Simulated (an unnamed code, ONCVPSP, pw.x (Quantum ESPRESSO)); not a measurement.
iridium (Ir): does the ONCV potential hold in the solid?

| Quantity | Value |
| --- | --- |
| Element | Ir (Z = 77) |
| Generator | ONCVPSP 4.0.1 |
| Type | optimised norm-conserving Vanderbilt (ONCV) |
| Functional | LDA (Perdew-Wang 92) |
| Relativity | scalar-relativistic |
| Frozen core | [Xe] 4f14 |
| Valence charge | 9 |
| Reference configuration | 5d7 6s2 |
| Partial waves | 6s: rc 2.45 bohr, ncon 4, nbas 8, qcut 2.3 1/bohr, 2 projectors, debl 3.5 Ha; p scattering state at 0.12 Ha: rc 2.55 bohr, ncon 3, nbas 7, qcut 3.1 1/bohr, 2 projectors, debl 2.3 Ha; 5d: rc 1.70 bohr, ncon 4, nbas 8, qcut 6 1/bohr, local |
| Local potential | the d channel |
| Core correction | Teter function fitted to the true core (icmod 2), fcfact 0.5 |

In the p channel the program set the typed energies aside and used 0.050, 2.350 Ha.

Crystal test: bcc Ir in pw.x 7.5, no spin, 15³ k-points, Fermi–Dirac smearing 0.01 Ry, cutoffs 75/300 Ry. The lattice is a test structure that the element need not adopt, and mesh and smearing are coarse.

pw.x input:

```
&control
  calculation='scf', prefix='x', pseudo_dir='./', outdir='./tmp', tstress=.true., disk_io='none'
/
&system
  ibrav=0, nat=1, ntyp=1, ecutwfc=75, ecutrho=300, nbnd=12,
  occupations='smearing', smearing='fd', degauss=0.01
/
&electrons
  conv_thr=1e-09, mixing_beta=0.4, electron_maxstep=70
/
ATOMIC_SPECIES
Ir 1.0 Ir.UPF
CELL_PARAMETERS angstrom
  -1.53134062 1.53134062 1.53134062
  1.53134062 -1.53134062 1.53134062
  1.53134062 1.53134062 -1.53134062
ATOMIC_POSITIONS crystal
Ir 0.0000 0.0000 0.0000
K_POINTS automatic
15 15 15 0 0 0
```

```bash
pw.x < Ir.scf.in > Ir.scf.out
```

Task: How does the run end?

Result: It converges; the pressure is -9.34 GPa against -0.10 GPa from all-electron LAPW. This is a poor potential for the solid. The generator flags a localised state at positive energy (s at 36 eV). The log shows:

```
     using ibrav=0 with symmetry is DISCOURAGED, use correct ibrav instead
     lattice parameter (alat)  =       5.0122  a.u.
     unit-cell volume          =      96.9331 (a.u.)^3
     number of electrons       =         9.00
     number of Kohn-Sham states=           12
     kinetic-energy cutoff     =      75.0000  Ry
     charge density cutoff     =     300.0000  Ry
     scf convergence threshold =      1.0E-09
     Exchange-correlation= SLA  PW   NOGX NOGC
     number of k points=   120  Fermi-Dirac smearing, width (Ry)=  0.0100
     iteration #  1     ecut=    75.00 Ry     beta= 0.40
     total energy              =     -52.20907611 Ry
     estimated scf accuracy    <       0.01419641 Ry
     iteration #  2     ecut=    75.00 Ry     beta= 0.40
     total energy              =     -52.21044215 Ry
     estimated scf accuracy    <       0.00082839 Ry
     iteration #  3     ecut=    75.00 Ry     beta= 0.40
     total energy              =     -52.21060757 Ry
     estimated scf accuracy    <       0.00005663 Ry
     iteration #  4     ecut=    75.00 Ry     beta= 0.40
     total energy              =     -52.21061081 Ry
     estimated scf accuracy    <       0.00000164 Ry
     iteration #  5     ecut=    75.00 Ry     beta= 0.40
     total energy              =     -52.21061138 Ry
     estimated scf accuracy    <       0.00000008 Ry
     iteration #  6     ecut=    75.00 Ry     beta= 0.40
     the Fermi energy is    18.4695 ev
!    total energy              =     -52.21061140 Ry
     estimated scf accuracy    <          2.1E-10 Ry
     smearing contrib. (-TS)   =      -0.00914576 Ry
     The total energy is F=E-TS. E is the sum of the following terms:
     one-electron contribution =      17.64516976 Ry
     hartree contribution      =       2.03479139 Ry
     xc contribution           =     -20.94901179 Ry
     ewald contribution        =     -50.93241500 Ry
     convergence has been achieved in   6 iterations
          total   stress  (Ry/bohr**3)                   (kbar)     P=      -93.38
     Message from routine punch:
     Nothing written, as per user request (disk_io='none')
```

One of the runs behind this, made with ONCVPSP, needed 2.9 s on one thread of Intel Xeon 6975P-C. The command was `oncvpsp.x < Ir.dat > Ir.out`. The host was shared with other jobs, which can slow a run.
